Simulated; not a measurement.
## Structures of ScC$_{2}$: which is lowest?

Plane-wave DFT with scalar-relativistic PAW potentials, cutoff 420 eV, Γ-centred meshes chosen by cell and gap, Gaussian smearing with energies taken to zero width. Every cell was relaxed (cell and atoms) in a run of its own, within the symmetry of its start. Functional: PBE.

Relaxed structures (starts from databases or built by putting these elements on another compound's sites):
A. P-62m, 9 atoms in the computed cell, a = 6.503 Å, c = 2.686 Å; sites (symmetry × multiplicity) Sc -6.. × 2 + -62m × 1, C m2m × 3 + m2m × 3; start: built
B. P6_3/mmc, 6 atoms in the computed cell, a = 2.714 Å, c = 8.536 Å; sites (symmetry × multiplicity) Sc -6m2 × 2, C 3m. × 4; start: built

Q: Rank them by energy. Could pressure change the order?

A:
```tsv
structure	group	E − E(lowest) (meV/atom)	V (Å³/atom)	gap on mesh (eV)
A	P-62m	0.0	10.93	0.00
B	P6_3/mmc	298	9.08	0.00
```

A is lowest, 298 meV/atom under B. B is denser by 1.86 Å³/atom, so pressure favours it: ΔE/ΔV, with ΔE in eV and 1 eV/Å³ = 160.2 GPa, gives about 26 GPa for equal enthalpy if both cells were rigid; at such pressures compression changes ΔV much, so this is a scale only. Other structures may lie lower than all of these, and vibrations aren't counted.

Timing: of two timed runs behind this (PBE cell relaxation; inputs of 6 to 9 atoms), the shorter took 39 s of wall time and the longer 1.9 min, on one thread of Arm Neoverse V2. Launch command: `dft run input.yaml --threads 1 --pin off --max-ram 2560MiB --backend cpu --events-out ev --progress --plain --runs-dir out`. The hosts were shared with other jobs. The program was a development build.
